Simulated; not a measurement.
# Ta2C under strain — 181Ta nuclear quadrupole resonance

Cell: a COD entry, relaxed with PBE at fixed cell and then changed (z compressed by 3 %, ions relaxed).

```
Ta C
1.0
     3.10590    0.00000    0.00000
    -1.55295    2.68979    0.00000
     0.00000    0.00000    4.79801
Ta C
2 1
Direct
  0.33333 0.66667 0.25517
  0.66667 0.33333 0.74483
  0.00000 0.00000 0.00000
```

Atom numbers follow the list; atoms alike are taken as one site, whose name carries the number of the first.

Level of theory: DFT, PBE, plane waves and PAW, scalar-relativistic, 420 eV cutoff, Γ-centred 17×17×10 k-points, Fermi–Dirac smearing 0.05 eV.

181Ta: I = 7/2, Q = 3170 mb (year-2017 value). Static lattice, zero field.

(1) At which frequencies do the 181Ta NQR lines lie?

## Answers

(1) For I = 7/2 and η = 0 the lines are |C_Q|/14 times 1, 2 and 3; η shifts the lowest up most.

| site | atoms | V_zz (10²¹ V/m²) | C_Q (MHz) | η | line frequencies (MHz) |
| --- | --- | --- | --- | --- | --- |
| Ta | 1, 2 | -12.53 | -960 | 0.00 | 68.6, 137.2, 205.8 |

An axis of threefold or higher order runs through Ta, so V_zz lies along it and η is zero.

The run finds no gap above 0.1 eV (a metal, or nearly one), so the gradients can move by 10 % or more with the k-mesh. Without spin–orbit coupling the gradients at and beside Ta can be off by some per cent, at some sites by more. With these PAW files V_zz is typically within 2 to 3 % of all-electron values, but misses above 10 % occur on Ta. At this changed cell the PBE pressure is 13 GPa.

Time and hardware: the run behind this (3 atoms in its input) needed 32 s (wall time) on one thread of Intel Xeon Platinum 8259CL (Skylake/Cascade Lake), with a peak memory of 0.6 GiB. Command: `dft run input.yaml --threads 1 --pin off --max-ram 3072MiB --backend cpu --events-out ev --progress --plain --runs-dir out`. The host was shared, and the program was a development build.
